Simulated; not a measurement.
An input:

```yaml
crystal:
  lattice:
    - [-2.0924080664, 2.440415374, 1.3138813035]
    - [2.440415374, -2.0924080664, 1.3138813035]
    - [2.5512733479, 2.5512733479, -0.6765052824]
  atoms:
    - { symbol: Pt, position: [0.0162919124, 0.9837080876, 1.0] }
    - { symbol: Pt, position: [0.7337080876, 0.2662919124, 0.5] }
hamiltonian:
  xc: lda
  pseudopotentials:
    kind: paw
    paw:
      Pt: "pseudopotentials/Pt.paw"
basis:
  ecutwfc: 420
  fft_grid_basis: typed
kpoints:
  mp_grid: { grid: [21, 21, 14], shift: [0, 0, 0] }
magnetization:
  spin_polarized: false
scf:
  occupations: { method: fermi_dirac, width: 0.1 }
```

Terminal output

```
Warning: the record states the generating functional pbe (its physics header spells it `PBE`), which answers neither for hamiltonian.xc's functional nor for the lda family's — results may be inconsistent (PPs are generated against a specific XC)
Engine: dft, x86_64-unknown-linux-gnu
Pseudopotentials: kind: paw
Pseudopotential: Pt, paw, valence charge 18, recommended cutoff 420 eV (normal) 
Functional definition: SPW92
  exchange = slater_x
  correlation = pw_c
Crystal: 2 atoms, lattice volume = 31.456 Å³
Basis set: ecut = 420 eV, 635 PW (Γ)
Bands: 22, of which v1, the nominal top of the filled ones, is band 18 counted from 1 (17 counted from 0)
Symmetry: 4 space group operations
Space group: C2/c (ITA 15), of the structure as read, at distance tolerance 3.2e-5 Å
k-points: 1628 of 6174
Non-local potential: Pt, projectors of the file, l = 0: 3, l = 1: 2, l = 2: 2, l = 3: 1
PAW form: soft (Blöchl's): semilocal exchange-correlation on the pseudo side does not see the compensation charge
PAW frozen core: Pt, regenerated for the run's functional, and the local potential with it (the file was generated under x = pbe(κ = 0.804, μ = 0.2195149727645171), c = pbe(β = 0.06672455060314922))
PAW one-centre angular grid: Pt, 590 points (default); XC on 64 Gauss nodes
Initial density: superposition of atomic densities (neutral atoms: chi_scale 0, normalization atom), corrected by the library's trained network
Initial wavefunctions: pseudopotential atomic-orbital guess
Functional: x = slater, c = lda
SCF iter   1: F=—  HF=-24489.656357 eV  |F-HF|=—  |Δ(HF+E_count)|=         —  Δρ=1.28e-2  dr2=1.84e-2  ethr=1.77e-3  ⟨swp⟩=5.1  Hψ=139736  notcnv=0
SCF iter   2: F=—  HF=-24489.653882 eV  |F-HF|=—  |Δ(HF+E_count)|=   2.48e-3  Δρ=6.71e-3  dr2=4.89e-3  ethr=5.10e-5  ⟨swp⟩=2.1  Hψ=59050  notcnv=0
SCF iter   3: F=—  HF=-24489.652606 eV  |F-HF|=—  |Δ(HF+E_count)|=   1.28e-3  Δρ=5.76e-4  dr2=5.55e-5  ethr=1.36e-5  ⟨swp⟩=2.1  Hψ=48670  notcnv=0
SCF iter   4: F=—  HF=-24489.652598 eV  |F-HF|=—  |Δ(HF+E_count)|=   7.25e-6  Δρ=1.06e-4  dr2=3.20e-6  ethr=1.54e-7  ⟨swp⟩=2.3  Hψ=59280  notcnv=0
SCF iter   5: F=—  HF=-24489.652598 eV  |F-HF|=—  |Δ(HF+E_count)|=   4.59e-7  Δρ=2.41e-5  dr2=1.35e-7  ethr=8.89e-9  ⟨swp⟩=2.5  Hψ=51435  notcnv=0
SCF iter   6: F=-24489.652598 eV  HF=-24489.652598 eV  |F-HF|=2.82e-9  |Δ(HF+E_count)|=   2.48e-8  Δρ=5.91e-6  dr2=8.84e-9  ethr=2.78e-10  ⟨swp⟩=2.0  Hψ=71580  notcnv=0
SCF 1 converged in 6 iterations: F = -24489.652598 eV  dr2 = 8.84e-9
SCF converged after 6 iterations
Free energy (F): -24489.652598 eV
Harris-Foulkes:  -24489.652598 eV  (|F-HF|=2.82e-9)
Internal energy: -24489.584254 eV  (E = F + TS)
E sigma→0 (E₀):  -24489.618426 eV
Entropy (-TS):   -0.068344 eV (-34.172 meV/atom)
Fermi energy:    21.945126 eV
--- Per-component energies (eV) ---
  E_band       = -315.629170
  E_kinetic    = 1278.431070
  E_local      = -3146.796021  (includes V_loc(G=0)·N_el)
  E_nonlocal   = 413.480766
  E_hartree    = 1168.155233
  E_xc         = -521.438240
  E_vxc        = -606.319339  (∫ρ·V_xc dr)
  E_paw        = -18355.623446  (= ΣΔE_a)
  E_vpaw       = -590.735811  (= ΣTr[D̂ρ^β])
  E_aug_tail   = 0.000351  (compensation charges beyond the density's cutoff)
  E_ewald      = -5326.721706
  E_core_change = 0.927739  (= ΣΔE_core)
  E_smearing   = -0.068344  (= −TS)
  E_closure    = 0.000000  (closes the sum)
  Σ components = -24489.652598   (vs F -24489.652598, Δ=0.00e0)
```

The run behind this (2 atoms in its input) took 9.8 s of wall time on 2 threads of Intel Xeon 6975P-C (Granite Rapids). The host was shared, so the time is rough. The program was a development build.
